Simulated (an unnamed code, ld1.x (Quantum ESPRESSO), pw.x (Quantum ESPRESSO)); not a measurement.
What a changed setting does to a pw.x run (diamond Co)

Potential: PAW, ld1.x (Quantum ESPRESSO) 7.5, PBE; core [Ne], reference 3s2 3p6 3d7 4s2 4p0; waves: 3s (bound): rcut 1.10, rcutus 1.25 bohr; 4s (bound): rcut 1.10, rcutus 1.25 bohr; 3p (bound): rcut 1.20, rcutus 1.60 bohr; 4p (bound, empty): rcut 1.20, rcutus 1.60 bohr; 3d (bound): rcut 1.55, rcutus 1.95 bohr; 3d channel at 1.35 Ry: rcut 1.55, rcutus 1.95 bohr; local part: all-electron potential smoothed inside 1.70 bohr (lloc = -1); core correction: none; augmentation: BESSEL, radius 1.20 bohr.

The reference run (k-mesh 9³, cutoffs 85/680 Ry, Fermi–Dirac 0.01 Ry, mixing_beta 0.4, conv_thr 1e-9, no spin) gives 1.61 GPa at 14.948 Å³/atom, where all-electron LAPW gives 0.32 GPa. This run, with its own iteration cap, changes k-mesh points per axis to 1, a wrong or extreme entry chosen on purpose.

```
&control
  calculation='scf', prefix='x', pseudo_dir='./', outdir='./tmp', tstress=.true., disk_io='none'
/
&system
  ibrav=0, nat=2, ntyp=1, ecutwfc=85, ecutrho=680, nbnd=27,
  occupations='smearing', smearing='fd', degauss=0.01
/
&electrons
  conv_thr=1e-09, mixing_beta=0.4, electron_maxstep=70
/
ATOMIC_SPECIES
Co 1.0 Co.UPF
CELL_PARAMETERS angstrom
  0.00000000 2.46335893 2.46335893
  2.46335893 0.00000000 2.46335893
  2.46335893 2.46335893 0.00000000
ATOMIC_POSITIONS crystal
Co 0.0000 0.0000 0.0000
Co 0.2500 0.2500 0.2500
K_POINTS automatic
1 1 1 0 0 0
```

```bash
pw.x < Co.scf.in > Co.scf.out
```

Problem. How does the run end?

Solution. It converges in 10 iterations; the free energy moves by -3.52 eV/atom and the pressure by -30.61 GPa. The result is not a property of the crystal.

```
Message from routine setup:
     using ibrav=0 with symmetry is DISCOURAGED, use correct ibrav instead
     lattice parameter (alat)  =       6.5833  a.u.
     unit-cell volume          =     201.7482 (a.u.)^3
     number of electrons       =        34.00
     number of Kohn-Sham states=           27
     kinetic-energy cutoff     =      85.0000  Ry
     charge density cutoff     =     680.0000  Ry
     scf convergence threshold =      1.0E-09
     Exchange-correlation= SLA  PW   PBX  PBC
     number of k points=     1  Fermi-Dirac smearing, width (Ry)=  0.0100
     iteration #  1     ecut=    85.00 Ry     beta= 0.40
     total energy              =    -753.76822851 Ry
     estimated scf accuracy    <       0.17634071 Ry
     iteration #  2     ecut=    85.00 Ry     beta= 0.40
     total energy              =    -753.76842749 Ry
     estimated scf accuracy    <       0.06048942 Ry
     iteration #  3     ecut=    85.00 Ry     beta= 0.40
     total energy              =    -753.76947256 Ry
     estimated scf accuracy    <       0.01463623 Ry
     [... 4 iterations left out ...]
     iteration #  8     ecut=    85.00 Ry     beta= 0.40
     total energy              =    -753.77059168 Ry
     estimated scf accuracy    <       0.00000002 Ry
     iteration #  9     ecut=    85.00 Ry     beta= 0.40
     total energy              =    -753.77059192 Ry
     estimated scf accuracy    <          5.5E-09 Ry
     iteration # 10     ecut=    85.00 Ry     beta= 0.40
     the Fermi energy is    11.3898 ev
!    total energy              =    -753.77059205 Ry
     estimated scf accuracy    <          4.8E-11 Ry
     smearing contrib. (-TS)   =      -0.00534859 Ry
     The total energy is F=E-TS. E is the sum of the following terms:
     one-electron contribution =    -395.03229306 Ry
     hartree contribution      =     244.96140126 Ry
     xc contribution           =     -63.10461115 Ry
     ewald contribution        =    -334.42749287 Ry
     one-center paw contrib.   =    -206.16224764 Ry
     convergence has been achieved in  10 iterations
          total   stress  (Ry/bohr**3)                   (kbar)     P=     -290.09
     Message from routine punch:
     Nothing written, as per user request (disk_io='none')
```

The run took about 11 s on one core of a shared host (Neoverse-V2, 192 threads, 742 GiB, load 60).
